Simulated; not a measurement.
# Equation of state of palladium, bcc

Theory: DFT, BLYP, plane waves (420 eV) with PAW, scalar-relativistic. (PAW data from PBE, frozen cores regenerated.)

The cell is scaled uniformly from the relaxed one, with fractional coordinates and shape fixed. Energies are extrapolated to zero smearing, pressures are those at the given smearing. Magnetic state: non-magnetic.

```tsv
V (Å³/atom)	E − E₀ (meV/atom)	P (GPa)
14.493	128.5	24.03
15.152	51.7	13.87
15.810	11.6	6.05
16.469	0.0	0.02
17.128	10.1	-4.60
17.787	36.9	-8.11
18.445	76.3	-10.77
```

**Question.** Fit a third-order Birch-Murnaghan equation.

**Answer.** V₀ = 16.46 Å³/atom, B₀ = 132 GPa, B₀′ = 5.6.

Run times: 7 timed runs behind this (BLYP equation of state) took 1.5 to 2 s of wall time each (median 1.9 s), on 2 threads (processor not recorded). The program was a development build.
